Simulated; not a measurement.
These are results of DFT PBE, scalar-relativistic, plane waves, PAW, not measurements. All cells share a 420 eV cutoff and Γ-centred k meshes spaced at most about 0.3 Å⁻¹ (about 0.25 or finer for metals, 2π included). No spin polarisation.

Each guess is relaxed in cell and atoms at zero pressure, on a coarse mesh first where it starts far from rest and then on a converged one. The steps can't lower the symmetry of the start, but it can rise. Energies are static (0 K, no zero-point motion).

Two unrelaxed guesses for Ga4As3N:

A.

```
CELL_PARAMETERS angstrom
3.80726 0.00000 0.00000
0.00000 3.80726 0.00000
0.00000 0.00000 10.76855
ATOMIC_POSITIONS crystal
Ga 0.00000 0.00000 0.25000
Ga 0.50000 0.50000 0.50000
Ga 0.00000 0.00000 0.75000
Ga 0.50000 0.50000 0.00000
As 0.50000 0.50000 0.25000
As 0.00000 0.00000 0.50000
As 0.50000 0.50000 0.75000
N 0.00000 0.00000 0.00000
```

B.

```
CELL_PARAMETERS angstrom
5.38428 0.00000 0.00000
0.00000 5.38428 0.00000
0.00000 0.00000 5.38428
ATOMIC_POSITIONS crystal
Ga 0.50000 0.50000 0.50000
Ga 0.00000 0.50000 0.00000
Ga 0.50000 0.00000 0.00000
Ga 0.00000 0.00000 0.50000
As 0.50000 0.00000 0.50000
As 0.00000 0.50000 0.50000
As 0.50000 0.50000 0.00000
N 0.00000 0.00000 0.00000
```

**Question.** Which guess leads to the lower structure, and by how much?

**Answer.** A ends lower, by 161 meV/atom. A: P4/mmm at 19.5 Å³/atom → P4/mmm at 18.1 Å³/atom; B: Pm-3m at 19.5 Å³/atom → Pm-3m at 17.5 Å³/atom. The shortest distance is 1.95 Å (Ga–N) in the end of A and 2.60 Å (Ga–As and Ga–N) in the end of B. End of A. Conventional cell: a = 3.653 Å, c = 10.859 Å. Ga on a site of symmetry 4mm is surrounded by 1 N at 1.95 Å and 4 As at 2.65 Å; As on a site of symmetry 4mm has 5 Ga at 2.53–2.65 Å and 1 Ga at 2.90 Å; N has 2 Ga at 1.95 Å and 4 Ga at 2.58 Å; 3 more sites not described. End of B. Conventional cell: a = 5.195 Å. Ga on a site of symmetry 4/mmm is surrounded by 2 N at 2.60 Å and 4 As at 2.60 Å; around As lie 6 Ga at 2.60 Å; N has 6 Ga at 2.60 Å; 1 more site not described.

Ends held by symmetry can be saddle points. Neither end is the lowest form computed: that has As and N ordered on rock salt sites, space group I4/mmm (No. 139) and lies 29 meV/atom below the better end. Even the lowest of the cells shown lies +0.16 eV/atom against the elements. Some structure types and database cells were kept out of the candidates from the start, so a known form may be missing.
